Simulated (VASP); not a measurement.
# CdS: band gap with a hybrid functional, by functional

CdS, P6_3mc (no. 186), 4 atoms in the cell.

| Functional | Gap, path and mesh (eV) | Direct gap, path and mesh (eV) | Gap on the mesh (eV) | Direct gap at Γ (eV) |
|---|---|---|---|---|
| PBE0 | 2.92 | 2.92 | 2.92 | 2.92 |
| B3LYP | 2.52 | 2.52 | 2.52 | 2.52 |
| r2SCANh | 2.25 | 2.25 | 2.25 | 2.25 |

Limits: Spin-orbit coupling is left out, and with elements this heavy it changes the gap; unscreened exchange converges slowly with the k mesh, and this mesh is modest.

## Input of the first row

INCAR.step1:
```
SYSTEM = CdS
ALGO = Normal
EDIFF = 1E-5
ENCUT = 450
GGA = PE
GGA_COMPAT = .FALSE.
ISIF = 2
ISMEAR = 0
KPAR = 4
LASPH = .TRUE.
LCHARG = .FALSE.
LREAL = .FALSE.
LWAVE = .TRUE.
NBANDS = 26
NELM = 150
PREC = Accurate
SIGMA = 0.02
```

INCAR.step2, as INCAR.step1 but for:
```
- EDIFF = 1E-5
- LWAVE = .TRUE.
+ AEXX = 0.25
+ EDIFF = 1E-6
+ HFRCUT = -1
+ ISTART = 1
+ LHFCALC = .TRUE.
+ LWAVE = .FALSE.
+ PRECFOCK = Fast
```

KPOINTS:
```
k-points
0
Gamma
  4 4 2
```

KPOINTS_OPT:
```
path GMKGALHA,LM,KH
6
line-mode
reciprocal
 0.0000000000  0.0000000000  0.0000000000  G
 0.5000000000  0.0000000000  0.0000000000  M

 0.5000000000  0.0000000000  0.0000000000  M
 0.3333333333  0.3333333333  0.0000000000  K

 0.3333333333  0.3333333333  0.0000000000  K
 0.0000000000  0.0000000000  0.0000000000  G

 0.0000000000  0.0000000000  0.0000000000  G
 0.0000000000  0.0000000000  0.5000000000  A

 0.0000000000  0.0000000000  0.5000000000  A
 0.5000000000  0.0000000000  0.5000000000  L

 0.5000000000  0.0000000000  0.5000000000  L
 0.3333333333  0.3333333333  0.5000000000  H

 0.3333333333  0.3333333333  0.5000000000  H
 0.0000000000  0.0000000000  0.5000000000  A

 0.5000000000  0.0000000000  0.5000000000  L
 0.5000000000  0.0000000000  0.0000000000  M

 0.3333333333  0.3333333333  0.0000000000  K
 0.3333333333  0.3333333333  0.5000000000  H
```

POSCAR:
```
CdS
1.0
    4.1500000000      0.0000000000      0.0000000000
   -2.0750000000      3.5940054257      0.0000000000
    0.0000000000      0.0000000000      6.7370000000
Cd S
2 2
Direct
    0.6666666667      0.3333333333      0.5000000000
    0.3333333333      0.6666666667      0.0000000000
    0.6666666667      0.3333333333      0.8750000000
    0.3333333333      0.6666666667      0.3750000000
```

Commands (each step's output is kept before the next begins):
```
cat potpaw_PBE.64/Cd/POTCAR potpaw_PBE.64/S/POTCAR > POTCAR
cp INCAR.step1 INCAR
mpirun -np 4 vasp_std > vasp.out
cp INCAR.step2 INCAR
mpirun -np 4 vasp_std > vasp.out
```

Changes of the last row against the first:
```
(step 2)
- GGA = PE
- AEXX = 0.25
+ METAGGA = R2SCAN
+ AEXX = 0.1
+ LMIXTAU = True
```

VASP 6.6.1 took 342 s on 4 cores (Intel Xeon Platinum 8488C (Sapphire Rapids)), a shared host.
